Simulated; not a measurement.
# 73Ge nuclear quadrupole resonance in GePd at a changed volume

Cell: a structure deposited in the COD, relaxed with PBE at fixed cell and then changed (volume scaled by 1.02, ions relaxed).

```cif
data_GePd
_symmetry_space_group_name_H-M 'Pnma'
_symmetry_Int_Tables_number 62
_cell_length_a 5.8203
_cell_length_b 3.5041
_cell_length_c 6.3005
_cell_angle_alpha 90.000
_cell_angle_beta 90.000
_cell_angle_gamma 90.000
loop_
_atom_site_label
_atom_site_type_symbol
_atom_site_symmetry_multiplicity
_atom_site_Wyckoff_symbol
_atom_site_fract_x
_atom_site_fract_y
_atom_site_fract_z
Ge Ge 4 c 0.8157 0.7500 0.5756
Pd Pd 4 c 0.9943 0.7500 0.1895
```

One atom of each set is listed.

Method: Kohn–Sham DFT, PBE, plane waves and PAW, scalar-relativistic, 420 eV cutoff, Γ-centred 8×13×8 k-points, Fermi–Dirac smearing 0.05 eV.

73Ge: I = 9/2, Q = -196.0 mb (year-2017 value). Static lattice, zero field.

Task: The simulated lines lie at 1.50, 2.35, 3.62, 4.84 MHz. What are |C_Q|, η and |V_zz| at Ge?

Result: For I = 9/2 and η = 0 the lines are |C_Q|/24 times 1, 2, 3 and 4; η shifts the lowest up most. Here |C_Q| = 29.1 MHz, η = 0.17 and |V_zz| = 6.15 × 10²¹ V/m². The calculation gives V_zz negative; the lines don't show the sign. The site has 6 Pd at 2.51–2.65 Å, 2 Ge at 2.93 Å.

With no gap above 0.1 eV, as in a metal, the gradients can converge slowly in k. Without spin–orbit coupling (the program notes it for Pd) the gradients can shift by some per cent, and by up to a factor of two, as the program warns.

The relaxation (2 steps) took 2.5 min of wall time (2.5 min of CPU time) and 1.5 GiB at its peak, on 1 thread of Intel Xeon Platinum 8488C (Sapphire Rapids) (x86_64; 16 cores open to the job, memory cap 3.0 GiB, no GPU), a shared host with a load of 0.4 a core.
